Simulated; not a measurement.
Theory: DFT PBE, scalar-relativistic, plane waves, PAW. All cells share a 420 eV cutoff and Γ-centred k meshes spaced at most about 0.3 Å⁻¹ (about 0.25 or finer for metals, 2π included). No spin polarisation.

All energies are static (0 K, no zero-point motion).

Two forms of TaGe4 were relaxed alike.

A. Space group P-3m1 (No. 164), trigonal, a = 2.973 Å, c = 12.724 Å. Ta is surrounded by 2 Ge at 2.67 Å and 6 Ta at 2.97 Å; Ge on its first site has 1 Ta at 2.67 Å and 9 Ge at 2.88–2.97 Å; around Ge on its second site lie 9 Ge at 2.88–2.97 Å and 3 Ge at 3.26 Å.

B. Space group P-6m2 (No. 187), hexagonal, a = 5.150 Å, c = 4.821 Å. Ta is surrounded by 9 Ge at 2.82–2.97 Å; around Ge on a site of symmetry mm2 lie 4 Ge at 2.54–2.61 Å, 2 Ta at 2.82 Å and 2 Ge at 2.84 Å; Ge on a site of symmetry -6m2 has 6 Ge at 2.84 Å and 3 Ta at 2.97 Å.

Question: Which is lower in energy, and by how much?

Answer: A is lower, by 84 meV/atom. A has space group P-3m1 (No. 164), 19.5 Å³/atom and no gap on its mesh; B has space group P-6m2 (No. 187), 22.1 Å³/atom and no gap. Counting Ge atoms around Ta (those within 1.25 times the shortest such distance or 1.15 times the sum of covalent radii, 1.27 where that leaves under three), A has Ta 2 and B has Ta 9. B holds Ge–Ge nets (shortest 2.54 Å); in A the shortest Ge–Ge distance is 2.88 Å, near bonding range too. Even the lower one lies +0.47 eV/atom against the reference forms of the elements (uncorrected), so neither is stable at this level. Both come from invented guesses. The lowest form computed isn't among them: it has space group Immm (No. 71), 19.0 Å³/atom and lies 228 meV/atom below the best shown.

These runs have no spin–orbit coupling, which can matter for Ta. Cells relaxed within their symmetry can be saddle points. Some structure types and database cells were kept out of the candidates from the start, so a known form may be missing.
